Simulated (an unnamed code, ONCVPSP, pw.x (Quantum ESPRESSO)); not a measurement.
## From atom to crystal: ONCV potential for nitrogen (N)

| Property | Result |
| --- | --- |
| Element | N |
| Generator | ONCVPSP 4.0.1.1 (patched build) |
| Type | optimised norm-conserving Vanderbilt (ONCV) |
| Functional | PBE |
| Relativity | scalar-relativistic |
| Frozen core | [He] |
| Valence charge | 5 |
| Reference configuration | 2s2 2p3 |
| Partial waves | 2s: rc 1.10 bohr, ncon 4, nbas 8, qcut 7.5 1/bohr, local; 2p: rc 2.60 bohr, ncon 4, nbas 7, qcut 5.5 1/bohr, 2 projectors, debl 1.5 Ha; d scattering state at 0.04 Ha: rc 2.50 bohr, ncon 4, nbas 8, qcut 3.9 1/bohr, 2 projectors, debl 3 Ha |
| Local potential | the s channel |
| Core correction | none |

Atomic tests: cutoffs needed: 24 Ha and 48 Ha (the cutoffs (Ha) at which the residual kinetic energy of the hardest occupied pseudo-wave falls to 1 and 0.1 mHa per electron); ghost test: no bound ghost flagged; no localised positive-energy state flagged; largest excitation error: +4354 meV (all-electron minus pseudo) for 2s2 2p0, out of 4 test configurations.

Crystal test: bcc N in pw.x 7.5, no spin, 18³ k-points, Fermi–Dirac smearing 0.01 Ry, cutoffs 115/460 Ry. The reference is all-electron LAPW (unnamed code) with the same functional, mesh and smearing; V0 and B0 come from Birch–Murnaghan fits to the pressures at five volumes. Errors are pseudo minus all-electron; Δ is the rms difference of the E(V) curves that follow from these fits, minima aligned, over ±6 % about the mean V0. Mesh and smearing are coarse, so the numbers serve the comparison and aren't converged zero-temperature values; the lattice is a test structure that the element need not adopt. Spin polarisation is left out.

All-electron: a0 = 2.438 Å (V0 = 7.24 Å³/atom), B0 = 184.8 GPa.

**Question.** How far does the potential miss the all-electron equation of state?

**Answer.** mean pressure error (GPa): +1.12; a0 (Å): 2.443; a0 error (%): +0.22; B0 error (%): -4.9; Δ (meV/atom): 1.8. The largest radius (2.60 bohr) exceeds half the bond length (2.00 bohr), so the spheres overlap, which is one possible source of error among others.

```tsv
V (Å³/atom)	P all-electron (GPa)	P pseudo (GPa)
6.885	10.40	11.22
7.066	4.82	5.86
7.247	-0.09	1.09
7.428	-4.43	-3.16
7.609	-8.24	-6.93
```

**Question.** At the middle volume, how do free energy and pressure move when the wave cutoff is lowered (ecutrho kept at four times it)?

**Answer.**

```csv
cutoff (Ry),shift of F (meV/atom),shift of P (GPa)
52,+26.7,-3.45
69,+4.2,+0.00
92,+1.3,-0.20
```

Input at the middle volume:

```
&control
  calculation='scf', prefix='x', pseudo_dir='./', outdir='./tmp', tstress=.true., disk_io='none'
/
&system
  ibrav=0, nat=1, ntyp=1, ecutwfc=115, ecutrho=460, nbnd=9,
  occupations='smearing', smearing='fd', degauss=0.01
/
&electrons
  conv_thr=1e-09, mixing_beta=0.4, electron_maxstep=70
/
ATOMIC_SPECIES
N 1.0 N.UPF
CELL_PARAMETERS angstrom
  -1.21908154 1.21908154 1.21908154
  1.21908154 -1.21908154 1.21908154
  1.21908154 1.21908154 -1.21908154
ATOMIC_POSITIONS crystal
N 0.0000 0.0000 0.0000
K_POINTS automatic
18 18 18 0 0 0
```

```bash
pw.x < N.scf.in > N.scf.out
```

Lines of the output:

```
Message from routine setup:
     using ibrav=0 with symmetry is DISCOURAGED, use correct ibrav instead
     lattice parameter (alat)  =       3.9902  a.u.
     unit-cell volume          =      48.9052 (a.u.)^3
     number of electrons       =         5.00
     number of Kohn-Sham states=            9
     kinetic-energy cutoff     =     115.0000  Ry
     charge density cutoff     =     460.0000  Ry
     scf convergence threshold =      1.0E-09
     Exchange-correlation= PBE
     number of k points=   195  Fermi-Dirac smearing, width (Ry)=  0.0100
     iteration #  1     ecut=   115.00 Ry     beta= 0.40
     total energy              =     -18.95914531 Ry
     estimated scf accuracy    <       0.00050846 Ry
     iteration #  2     ecut=   115.00 Ry     beta= 0.40
     total energy              =     -18.95926071 Ry
     estimated scf accuracy    <       0.00016193 Ry
     iteration #  3     ecut=   115.00 Ry     beta= 0.40
     total energy              =     -18.95927937 Ry
     estimated scf accuracy    <       0.00000462 Ry
     iteration #  4     ecut=   115.00 Ry     beta= 0.40
     total energy              =     -18.95927989 Ry
     estimated scf accuracy    <          5.7E-09 Ry
     iteration #  5     ecut=   115.00 Ry     beta= 0.40
     the Fermi energy is     9.3474 ev
!    total energy              =     -18.95927989 Ry
     estimated scf accuracy    <          4.1E-10 Ry
     smearing contrib. (-TS)   =      -0.00255193 Ry
     The total energy is F=E-TS. E is the sum of the following terms:
     one-electron contribution =       4.13045996 Ry
     hartree contribution      =       1.22416054 Ry
     xc contribution           =      -4.56493135 Ry
     ewald contribution        =     -19.74641711 Ry
     convergence has been achieved in   5 iterations
          total   stress  (Ry/bohr**3)                   (kbar)     P=       10.87
     Message from routine punch:
     Nothing written, as per user request (disk_io='none')
```

The run at the middle volume (195 k-points, 5 iterations) took about 9.1 s on one core of a shared host (AMD EPYC 9R45 96-Core Processor, 96 threads, 376 GiB, load 38).
